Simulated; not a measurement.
## EuO (antiNiAs structure): a workflow

Level of theory: DFT, PBEsol, scalar-relativistic, collinear spin; plane waves to 420 eV with PAW datasets, 10×10×6 k-mesh, Gaussian smearing of 0.05 eV; PAW files: the program's generated set soft_2.

This is a trial structure; measured cells of the compound in the Crystallography Open Database are in space group Fm-3m (rock salt).

Starting cell:

```yaml
crystal:
  lattice:
    - [3.81110, 0.00000, 0.00000]
    - [-1.90555, 3.30051, 0.00000]
    - [0.00000, 0.00000, 5.31174]
  atoms:
    - { symbol: Eu, position: [0.33333, 0.66667, 0.25000] }
    - { symbol: Eu, position: [0.66667, 0.33333, 0.75000] }
    - { symbol: O, position: [0.00000, 0.00000, 0.00000] }
    - { symbol: O, position: [0.00000, 0.00000, 0.50000] }
```

Starting moments (μB, in the order of the atoms): 7.0, 7.0, 0.0, 0.0.

The runs in order:

| run | level | k-mesh | kind | V (Å³/atom) | P (GPa) | E − E(final) (meV/atom) | gap on the mesh (eV) | largest moment (μB) |
| --- | --- | --- | --- | --- | --- | --- | --- | --- |
| 1 | PBEsol | 10×10×6 | cell and atoms relaxed | 15.31 | 0.0 | 0.0 | metal | 6.53 |
| 2 | PBEsol | 10×10×6 | cell and atoms relaxed | 15.31 | 0.0 | 0.0 | metal | 6.53 |

Cell and atoms are those of this level's equilibrium.

The final structure (symmetry read at 0.01 Å). It takes space group P6_3/mmc (No. 194, hexagonal). Conventional cell: a = 3.456 Å, b = 3.456 Å, c = 5.917 Å, α = 90.00°, β = 90.00°, γ = 120.00°. Eu (site symmetry -6m2) is surrounded by 6 O at 2.48 Å. O (site symmetry -3m) is surrounded by 6 Eu at 2.48 Å. (Shells end 15 % past the nearest neighbour.)

At the final geometry the gap, band path included, is zero (metallic) and the site spin moments are Eu 6.53; O -0.07 μB. The equation of state gives B0 = 115 GPa and B0′ = 4.4. Against the elements' standard states, run alike and uncorrected, the formation energy is -2.90 eV/atom. The runs in the table took roughly 6 core-minutes.

**Reading the result.**

Formal charges Eu²⁺, O²⁻ leave Eu²⁺ with an open 4f⁷ shell. Exchange should fill one spin channel of a half-filled shell and leave an insulator, so a metal points to the functional or the structure. The run still finds no gap: within 0.1 eV of the Fermi level the projected states are 92 % Eu 4f.

Hund's first rule gives Eu²⁺ with 7 f electrons 7 unpaired spins, a spin moment of 7 μB; the run has 6.53 μB on Eu (atomic spheres) and 6.77 f electrons on orthogonalised orbitals. The moment is close to the ion's, so in this run the shell is localised and nearly fully polarised.

Without a U or exact exchange the f states pile up at the Fermi level, so the metal found here may be the functional's error. For elements this heavy, spin–orbit coupling would shift levels and gaps; it isn't included here. Site moments are of spin, integrated over atomic spheres. No antiparallel order was tried.
